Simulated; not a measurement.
An input:

```yaml
crystal:
  lattice:
    - [-1.250858117, 1.250858117, 1.250858117]
    - [1.250858117, -1.250858117, 1.250858117]
    - [1.250858117, 1.250858117, -1.250858117]
  atoms:
    - { symbol: Be, position: [0.0, 0.0, 0.0] }
hamiltonian:
  xc: r2scan
  pseudopotentials:
    kind: paw
    paw:
      Be: "pseudopotentials/Be.paw"
basis:
  ecutwfc: 500
  fft_grid_basis: typed
kpoints:
  mp_grid: { grid: [20, 20, 20], shift: [0, 0, 0] }
magnetization:
  spin_polarized: false
scf:
  occupations: { method: fermi_dirac, width: 0.1 }
  lower_state_search: "off"
output:
  stress: true
```

Output

```
Engine: dft, x86_64-unknown-linux-gnu
Pseudopotentials: kind: paw
Pseudopotential: Be, paw, valence charge 2, recommended cutoff 500 eV (meta_gga) 
Functional definition: r2SCAN
  parameter k0 = 0.174
  parameter k1 = 0.065
  parameter a1 = 4.9479
  exchange = r2scan_x(k0 = k0, k1 = k1, a1 = a1)
  correlation = r2scan_c
Crystal: 1 atoms, lattice volume = 7.829 Å³
Basis set: ecut = 500 eV, 201 PW (Γ), exchange–correlation on 64×64×64 points (64 copies of the dense FFT grid, shifted against one another)
Bands: 5, of which v1, the nominal top of the filled ones, is band 1 counted from 1 (0 counted from 0)
Symmetry: 48 space group operations
Space group: Im-3m (ITA 229), of the structure as read, at distance tolerance 2.0e-5 Å
k-points: 256 of 8000
Non-local potential: Be, projectors of the file, l = 0: 2, l = 1: 2, l = 2: 1
PAW form: soft (Blöchl's): semilocal exchange-correlation on the pseudo side does not see the compensation charge
PAW frozen core: Be, regenerated for the run's functional (the file was generated under x = pbe(κ = 0.804, μ = 0.2195149727645171), c = pbe(β = 0.06672455060314922))
PAW one-centre angular grid: Be, 302 points (default); XC on 255 of its mesh's 2635 points in the sphere
Initial density: superposition of atomic densities (neutral atoms: chi_scale 0, normalization atom), corrected by the library's trained network
Initial wavefunctions: pseudopotential atomic-orbital guess
Functional: x = r2scan, c = r2scan; τ floored in thin density (d = 2e-4 eV/Å³)
SCF iter   1: F=-93.239925 eV  HF=-93.235452 eV  |F-HF|=4.47e-3  |Δ(HF+E_count)|=         —  Δρ=3.69e-3  dr2=7.43e-4  dr2_τ=3.00e-2  ethr=1.77e-3  ⟨swp⟩=4.9  Hψ=12317  notcnv=0
SCF iter   2: F=-93.240658 eV  HF=-93.240659 eV  |F-HF|=8.83e-7  |Δ(HF+E_count)|=   5.21e-3  Δρ=2.80e-3  dr2=4.24e-4  dr2_τ=2.23e-6  ethr=3.72e-5  ⟨swp⟩=2.0  Hψ=4602  notcnv=0
SCF iter   3: F=-93.240660 eV  HF=-93.240662 eV  |F-HF|=1.33e-6  |Δ(HF+E_count)|=   2.62e-6  Δρ=1.05e-3  dr2=5.61e-5  dr2_τ=4.55e-6  ethr=2.12e-5  ⟨swp⟩=1.0  Hψ=1368  notcnv=0
SCF iter   4: F=-93.240660 eV  HF=-93.240660 eV  |F-HF|=3.59e-8  |Δ(HF+E_count)|=   1.12e-6  Δρ=4.99e-4  dr2=1.26e-5  dr2_τ=1.52e-7  ethr=2.80e-6  ⟨swp⟩=1.0  Hψ=1368  notcnv=0
SCF iter   5: F=-93.240660 eV  HF=-93.240660 eV  |F-HF|=1.07e-9  |Δ(HF+E_count)|=   7.79e-9  Δρ=8.05e-5  dr2=3.27e-7  dr2_τ=2.39e-9  ethr=6.29e-7  ⟨swp⟩=1.0  Hψ=1368  notcnv=0
SCF iter   6: F=-93.240660 eV  HF=-93.240660 eV  |F-HF|=4.97e-11  |Δ(HF+E_count)|=   4.05e-9  Δρ=7.18e-6  dr2=2.56e-9  dr2_τ=2.50e-11  ethr=5.00e-9  ⟨swp⟩=2.9  Hψ=2326  notcnv=0
SCF 1 converged in 6 iterations: F = -93.240660 eV  dr2 = 2.56e-9
SCF converged after 6 iterations
Free energy (F): -93.240660 eV
Harris-Foulkes:  -93.240660 eV  (|F-HF|=4.97e-11)
Internal energy: -93.236504 eV  (E = F + TS)
E sigma→0 (E₀):  -93.238582 eV
Entropy (-TS):   -0.004157 eV (-4.157 meV/atom)
Fermi energy:    9.198775 eV
--- Per-component energies (eV) ---
  E_band       = 5.801987
  E_kinetic    = 21.123036
  E_local      = 3.343758  (includes V_loc(G=0)·N_el)
  E_nonlocal   = 4.091132
  E_hartree    = 0.027754
  E_xc         = -19.027152
  E_vxc        = -22.377168  (∫ρ·V_xc dr)
  E_paw        = -60.888827  (= ΣΔE_a)
  E_vpaw       = -1.312423  (= ΣTr[D̂ρ^β])
  E_aug_tail   = -0.000000  (compensation charges beyond the density's cutoff)
  E_vtau       = 0.878142  (kinetic-family band-sum trace: ∫τ·v_τ [+ j·A + Jᵃ·Aᵃ] dr)
  E_ewald      = -41.894177
  E_core_change = -0.012027  (= ΣΔE_core)
  E_smearing   = -0.004157  (= −TS)
  E_closure    = -0.000000  (closes the sum)
  Σ components = -93.240660   (vs F -93.240660, Δ=0.00e0)
--- Stress (GPa, compression-positive) ---
       -0.129689      -0.000000       0.000000
       -0.000000      -0.129689       0.000000
        0.000000       0.000000      -0.129689
  P = ⅓ Tr σ = -0.1297 GPa (-1.297 kbar)
```

Command:

```sh
dft run input.yaml --threads 1 --pin off --max-ram 3584MiB --backend cpu --events-out ev --progress --plain --runs-dir out
```

On 1 thread of Intel(R) Xeon(R) Platinum 8259CL CPU @ 2.50GHz (Skylake/Cascade Lake) (shared host) this took about 3.2 s of wall time and 3.2 s of CPU time.
